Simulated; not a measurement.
**Ligand exchange: C3H7Br + SiH2(CH3)(NH2) → C3H9N + SiH2(CH3)Br**

Species: C3H7Br (1-bromopropane) `CCCBr`, singlet; SiH2(CH3)(NH2), singlet; C3H9N (propylamine) `CCCN`, singlet; SiH2(CH3)Br, singlet. The partners trade Br for NH2: C–Br and Si–NH2 bonds give way to C–NH2 and Si–Br.

Shapes, held fixed at every level: PBE0-D4/def2-TZVP. Flexible molecules stand in one conformer, not always the lowest. Programs: an electronic-structure code. Electronic energies: no zero-point or thermal term.

```json
{"level": "HF/def2-TZVPP", "kind": "Hartree–Fock", "ΔE (kJ/mol)": "-29.7", "less CCSD(T)/def2-TZVPP": "-6.7", "core time (sum over the molecules)": "–"}
{"level": "PBE-D4/def2-TZVPP", "kind": "GGA", "ΔE (kJ/mol)": "-28.7", "less CCSD(T)/def2-TZVPP": "-5.7", "core time (sum over the molecules)": "26 s"}
{"level": "B3LYP-D4/def2-TZVPP", "kind": "global hybrid", "ΔE (kJ/mol)": "-23.3", "less CCSD(T)/def2-TZVPP": "-0.3", "core time (sum over the molecules)": "45 s"}
{"level": "wB97M-V/def2-TZVPP", "kind": "range-separated hybrid", "ΔE (kJ/mol)": "-26.3", "less CCSD(T)/def2-TZVPP": "-3.3", "core time (sum over the molecules)": "1.8 min"}
{"level": "wB97X-V/def2-TZVPP", "kind": "range-separated hybrid", "ΔE (kJ/mol)": "-28.0", "less CCSD(T)/def2-TZVPP": "-5.0", "core time (sum over the molecules)": "79 s"}
{"level": "B2PLYP/def2-TZVPP", "kind": "double hybrid", "ΔE (kJ/mol)": "-22.8", "less CCSD(T)/def2-TZVPP": "+0.2", "core time (sum over the molecules)": "53 s"}
{"level": "MP2/def2-TZVPP", "kind": "perturbation theory", "ΔE (kJ/mol)": "-21.2", "less CCSD(T)/def2-TZVPP": "+1.8", "core time (sum over the molecules)": "–"}
{"level": "CCSD(T)/def2-TZVPP", "kind": "coupled cluster or CI", "ΔE (kJ/mol)": "-23.0", "less CCSD(T)/def2-TZVPP": "0.0", "core time (sum over the molecules)": "20 min"}
```

The highest level, CCSD(T)/def2-TZVPP, gives ΔE = -23.0 kJ/mol; the levels span -29.7 to -21.2. The column of differences is taken from that level and isn't an error. No measured value is set beside it here. Relativity is left out for Br unless named. Correlated rows may include outer-core shells of Br, which these sets cover unevenly. Core time is wall time times threads, on shared x86 and Arm servers, and rough.

Every level puts the exchange downhill, so the preference for bromine on silicon and the amino group on carbon doesn't hinge on the treatment of correlation. The energy is a small balance between two bonds broken and two formed. Carbon binds nitrogen well through compact, well-matched valence orbitals, but overlaps less effectively with the larger, more diffuse orbitals of bromine. Silicon gains from a strongly polar bond to either ligand, and the sign suggests that this gain over carbon is larger for bromine than for the amino group. A simple hard–soft argument, pairing silicon with the harder nitrogen, would miss this.

Hartree–Fock gives the most exothermic value, -29.7 kJ/mol, against -23.0 kJ/mol with CCSD(T), so correlation favours the reactant pair overall. The share of exact exchange alone doesn't order the results: PBE-D4, which has none, lies close to Hartree–Fock, probably through a different balance of errors among the four bonds. The downhill energy says nothing about the barrier to direct exchange.

Cost: 28 timed runs behind this (inputs of 8 to 13 atoms) took 1.1 s to 3.4 min of wall time each (median 6 s), on 1 to 4 threads of Arm Neoverse V2 or Intel Xeon Platinum 8375C (Ice Lake), where recorded. For example: PBE-D4/def2-TZVPP single point (4 runs, 8 to 13 atoms), 1.1 to 2.6 s each on 2 to 4 threads; B3LYP-D4/def2-TZVPP single point (4 runs, 8 to 13 atoms), 1.9 to 5 s each on 2 to 4 threads; wB97X-V/def2-TZVPP single point (4 runs, 8 to 13 atoms), 3.2 to 8 s each on 2 to 4 threads; wB97M-V/def2-TZVPP single point (4 runs, 8 to 13 atoms), 4.5 to 12 s each on 2 to 4 threads; PBE0-D4/def2-TZVP vibrational analysis (2 runs, 8 to 10 atoms), 42 to 96 s each on 2 threads; CCSD(T)/def2-TZVPP single point (4 runs, 8 to 13 atoms), 24 s to 3.1 min each on 2 to 4 threads. Launch command of the longest: `dft run input.yaml --threads 1 --pin off --max-ram 3480MiB --events-out events.jsonl --progress --plain --runs-dir runs`. This isn't a like-for-like benchmark. Some hosts were shared, and the program was a development build.
